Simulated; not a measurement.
## Levels of theory for In4As3N (ordering on zincblende)

All numbers come from an electronic-structure code. All values are calculated for a non-magnetic cell, which may be hypothetical.

The cell is In4As3N as one 8-atom ordering (Amm2) on the zincblende lattice; cell and atoms were relaxed with r2SCAN. N has 4 In at 2.23–2.36 Å; As has 4 In at 2.56–2.69 Å; As has 4 In at 2.57–2.64 Å; In has 2 N at 2.36 Å and 2 As at 2.69 Å; In has 1 N at 2.23 Å and 3 As at 2.62–2.64 Å; In has 4 As at 2.56–2.57 Å.

Space group Amm2 (No. 38). a = 4.102 Å, b = 8.288 Å, c = 11.681 Å, α = 90.00°, β = 90.00°, γ = 90.00°
```json
{"atom": "N", "site": "2a", "symmetry": "mm2", "x": "0.0000", "y": "0.5000", "z": "0.5015"}
{"atom": "As", "site": "4e", "symmetry": "m..", "x": "0.5000", "y": "0.7445", "z": "0.2492"}
{"atom": "As", "site": "2a", "symmetry": "mm2", "x": "0.0000", "y": "0.5000", "z": "0.0041"}
{"atom": "In", "site": "2b", "symmetry": "mm2", "x": "0.5000", "y": "0.5000", "z": "0.4011"}
{"atom": "In", "site": "4d", "symmetry": "m..", "x": "0.0000", "y": "0.7799", "z": "0.1116"}
{"atom": "In", "site": "2b", "symmetry": "mm2", "x": "0.5000", "y": "0.5000", "z": "0.8717"}
```

Gaps on the r2SCAN cell, each the least over its mesh and the special points:
```
  level  k mesh             gap (eV)      kind           edges  least direct gap (eV)       rough cost
    PBE   6×4×4  none (overlap 0.19)         –               –                      –  80 core-seconds
PBE+SOC   6×4×4  none (overlap 0.17)         –               –                      –   5 core-minutes
 r2SCAN   6×4×4  none (overlap 0.09)         –               –                      –  70 core-seconds
  HSE06   4×2×2                 0.15  indirect  Γ → Γ–Z (0.30)                   0.22   9 core-minutes
```
All runs use a smearing of 0.02 eV.
Wave cutoffs: 420 eV, 500 eV (r2SCAN).
Points off the special ones are mesh points or PBE's searched band edges, reused at the other levels.
Costs come from shared machines and give only the order; PBE's includes the band path. The runs had 4 threads of Intel(R) Xeon(R) Platinum 8175M CPU @ 2.50GHz (Skylake/Cascade Lake) (shared host).

With HSE06 the valence top lies at Γ and the conduction bottom at Γ–Z (0.30 of the way from Γ), 0.15 eV higher; the smallest vertical gap, at Γ, is 0.22 eV. With PBE+SOC the bands overlap by 0.17 eV (counted from 1, band 102 peaks at Γ and band 103 bottoms out at Γ–Z (0.30 of the way from Γ)): no gap.

The levels disagree on the kind of gap: indirect with HSE06; no gap with PBE, PBE+SOC, r2SCAN.

Only the levels marked +SOC include spin-orbit coupling.

Where bands overlap the cell is a metal at that level, and these k meshes limit energies, forces and stress. Overlaps of a few tenths of an eV in semilocal functionals can be an artefact that a hybrid or GW lifts.

The meshes of the hybrids are coarse, so their gaps aren't converged to the digits shown.
